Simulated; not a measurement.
# Trial structures of Mg2ZnS3: starts and ends

Theory: DFT PBE, scalar-relativistic, plane waves, PAW. All cells share a 420 eV cutoff and Γ-centred k meshes spaced about 0.3 Å⁻¹ or finer (0.25 for metals, 2π included). No spin polarisation in the final relaxations.

Each guess was relaxed in cell and atoms at zero pressure, within the symmetry of its start. These are static total energies at zero pressure. Coordination counts S atoms around Mg and Zn (those within 1.25 times the shortest such distance or 1.15 times the sum of covalent radii, 1.27 where that leaves under three; a plus sign parts nearer from farther groups).

```tsv
guess	made from	start group	V start (Å³/atom)	end group	V end (Å³/atom)	coordination at the end	gap on mesh (eV)	E over the lowest end (meV/atom)
1	a cell proposed by chemical analogy	Cmc2_1	20.7	Cmc2_1	22.1	Mg 4, Zn 4	2.97	0
2	a cell proposed by chemical analogy	R3m	19.0	R3m	19.2	Mg 3+3, Zn 1+3	2.06	72
3	a cell proposed by chemical analogy	P-3m1	18.1	P-3m1	17.5	Mg 6, Zn 6	1.57	106
4	a cell proposed by chemical analogy	Immm	18.1	?	?	?	?	?
5	a cell proposed by chemical analogy	Imm2	21.3	Imm2	22.1	Mg 4, Zn 4	2.85	7
```

Guess 4 as it starts:

```yaml
crystal:
  lattice:
    - [-1.85500, 2.62500, 5.57000]
    - [1.85500, -2.62500, 5.57000]
    - [1.85500, 2.62500, -5.57000]
  atoms:
    - { symbol: Mg, position: [0.66670, 0.66670, 0.00000] }
    - { symbol: Mg, position: [0.33330, 0.33330, 0.00000] }
    - { symbol: Zn, position: [0.00000, 0.00000, 0.00000] }
    - { symbol: S, position: [0.83330, 0.33330, 0.50000] }
    - { symbol: S, position: [0.50000, 0.00000, 0.50000] }
    - { symbol: S, position: [0.16670, 0.66670, 0.50000] }
```

Question: Fill in the missing row: what does this guess relax into, and where does it rank?

Answer: It ends in Mg and Zn ordered on rock salt sites, space group Immm (No. 71), with a = 3.672 Å, b = 5.196 Å, c = 10.999 Å, 17.5 Å³/atom and a gap of 1.41 eV. It lies 105 meV/atom over the lowest end, above guess 2 and within the noise of guess 3. Counting S atoms around Mg and Zn, this end has Mg 6, Zn 6 and the lowest (guess 1) has Mg 4, Zn 4.

Space group Immm (No. 71). a = 3.672 Å, b = 5.196 Å, c = 10.999 Å, α = 90.00°, β = 90.00°, γ = 90.00°
```
atom  site  symmetry       x       y       z
  Mg    4i       mm2  0.0000  0.0000  0.6658
  Zn    2a       mmm  0.0000  0.0000  0.0000
   S    4j       mm2  0.5000  0.0000  0.8372
   S    2d       mmm  0.0000  0.5000  0.0000
```

Energies over the elements count from the elements' standard structures at the same level, with no fitted energy shifts.

Question: Is the lowest end bound against the elements?

Answer: Yes: its formation energy is −1.226 eV/atom. A negative formation energy is needed for stability but isn't enough: competing phases decide.

Kohn–Sham gaps at this level usually fall short of measured ones. The reference form of S is held partly by dispersion forces, which this level lacks. With atoms moved at random, Cmc2_1 and Imm2 came back. Without a clear test, and held by symmetry: R3m, Immm and P-3m1. A lower structure may well exist outside this small set. Some structure types and database cells were kept out of the candidates from the start, so a known form may be missing.

Run times: 10 of the runs behind this (PBE cell relaxation; inputs of 6 to 12 atoms) took 6.8 s to 3.4 min of wall time each (median 30 s), on one thread of Intel Xeon Platinum 8375C (Ice Lake). Launch command: `dft run input.yaml --threads 1 --pin off --max-ram 2560MiB --backend cpu --events-out ev --progress --plain --runs-dir out`. The hosts were shared, and the program was a development build.
